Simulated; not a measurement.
## Redistribution: C3H6 + C3H8S → C2H4S + C4H10

Species: C3H6 (propene) `C=CC`, singlet; C3H8S (1-propanethiol) `CCCS`, singlet; C2H4S `C=CS`, singlet; C4H10 `CCCC`, singlet. The partners trade CH3 for SH; both sit on C, so the bond types are kept.

Shapes, held fixed at every level: PBE0-D4/def2-TZVP. Flexible molecules stand in one conformer, not always the lowest. Programs: an electronic-structure code. Electronic energies: no zero-point or thermal term.

```
               level                    kind  ΔE (kJ/mol)  less CCSD(T)/CBS estimate core time (sum over the molecules)
  wB97M-V/def2-TZVPP  range-separated hybrid         +3.0                       +0.1                            1.7 min
  wB97X-V/def2-TZVPP  range-separated hybrid         +2.6                       -0.3                               70 s
   B2PLYP/def2-TZVPP           double hybrid         +0.5                       -2.4                               50 s
      MP2/def2-TZVPP     perturbation theory         +2.0                       -0.9                                  –
  CCSD(T)/def2-TZVPP   coupled cluster or CI         +2.5                       -0.4                             11 min
     CCSD/def2-TZVPP   coupled cluster or CI         +2.9                        0.0                                  –
CCSD(T)/CBS estimate   coupled cluster or CI         +2.9                        0.0                             14 min
```

The highest level, CCSD(T)/CBS estimate, gives ΔE = +2.9 kJ/mol; the levels span +0.5 to +3.0. That is about zero within the method's error. The column of differences is taken from that level and isn't an error. No measured value is set beside it here. The CBS estimate extrapolates MP2 from def2-TZVPP and def2-QZVPP and adds CCSD(T) − MP2 in the triple-zeta set, cores frozen. Core time is wall time times threads, on shared x86 and Arm servers, and rough.

Run times: 19 of the runs behind this (inputs of 7 to 14 atoms) needed 1.8 s to 3.1 min of wall time each (median 6 s), on 1 to 4 threads of various AMD EPYC, Arm Neoverse and Intel Xeon processors (where recorded), plus one NVIDIA H100 GPU for one of the runs. Among them: wB97X-V/def2-TZVPP single point (4 runs, 7 to 14 atoms), 2.8 to 8 s each on 2 to 4 threads; PBE0-D4/def2-TZVP vibrational analysis (2 runs, 9 to 14 atoms), 38 s to 3.1 min each on 2 threads. This isn't a like-for-like benchmark. Some hosts and some GPUs were shared, so the times are rough. The program was a development build.
